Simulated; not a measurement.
The calculation used DFT PBE, scalar-relativistic, plane waves, PAW. Settings: cutoff 420 eV, Γ-centred meshes spaced at most about 0.3 Å⁻¹, and about 0.25 Å⁻¹ or finer for metals (2π included), Gaussian smearing. No spin polarisation in the final relaxations.

Each of these unrelaxed guesses is relaxed in cell and atoms within its symmetry. A guess keeps its type if space group and coordination stay and the shape of the cell changes little (axis ratios within about 15 %, angles within 6°); the volume may change.

1. BeRhS3 (collinear spin from parallel moments)

```cif
data_structure
_symmetry_space_group_name_H-M 'Pm-3m'
_symmetry_Int_Tables_number 221
_cell_length_a 4.5282
_cell_length_b 4.5282
_cell_length_c 4.5282
_cell_angle_alpha 90.000
_cell_angle_beta 90.000
_cell_angle_gamma 90.000
_cell_volume 92.85
loop_
_atom_site_label
_atom_site_type_symbol
_atom_site_symmetry_multiplicity
_atom_site_Wyckoff_symbol
_atom_site_fract_x
_atom_site_fract_y
_atom_site_fract_z
_atom_site_occupancy
Be1 Be 1 b 0.50000 0.50000 0.50000 1
Rh1 Rh 1 a 0.00000 0.00000 0.00000 1
S1 S 3 c 0.50000 0.00000 0.50000 1
```

2. Na3AgRu

```cif
data_structure
_symmetry_space_group_name_H-M 'P4mm'
_symmetry_Int_Tables_number 99
_cell_length_a 4.4375
_cell_length_b 4.4375
_cell_length_c 4.4468
_cell_angle_alpha 90.000
_cell_angle_beta 90.000
_cell_angle_gamma 90.000
_cell_volume 87.56
loop_
_atom_site_label
_atom_site_type_symbol
_atom_site_symmetry_multiplicity
_atom_site_Wyckoff_symbol
_atom_site_fract_x
_atom_site_fract_y
_atom_site_fract_z
_atom_site_occupancy
Na1 Na 2 c 0.50000 0.00000 0.97522 1
Na2 Na 1 a 0.00000 0.00000 0.48593 1
Ag1 Ag 1 b 0.50000 0.50000 0.51482 1
Ru1 Ru 1 a 0.00000 0.00000 0.99282 1
```

Question: Which guesses survive the relaxation?

Answer: Guess 1 keeps its type. Symmetry leaves only the cell edge free in guess 1, so these can't change.

```
guess  kept  start group  end group  V start (Å³/atom)  V end  b/a and c/a, end over start  nearest neighbours start  nearest neighbours end
    1   yes        Pm-3m      Pm-3m               18.6   15.1                   1.00, 1.00          Be 6, Rh 12, S 2        Be 6, Rh 12, S 2
    2    no         P4mm       P4mm               17.5   25.3                   1.00, 2.15         Ag 12, Na 2, Ru 6      Ag 4, Na 1/6, Ru 9
```

Neighbours count within 15 % of an atom's shortest distance; end groups are read at 0.02 Å (0.05 Å in metals).

In BeRhS3 Pm-3m an odd number of electrons in the primitive cell allows no gap without spin; a larger cell or a magnetic state could open one. Cells relaxed within their symmetry can be saddle points.

In counts of neighbours, a slash parts the counts of unlike sites.

Of two of the runs behind this (PBE cell relaxation; inputs of 5 atoms), the shorter took 19 s of wall time and the longer 2 min, on one thread of AMD EPYC 7B13 (Zen 3). Launch command: `dft run input.yaml --threads 1 --pin off --max-ram 2560MiB --backend cpu --events-out ev --progress --plain --runs-dir out`. The hosts were shared with other jobs. The program was a development build.
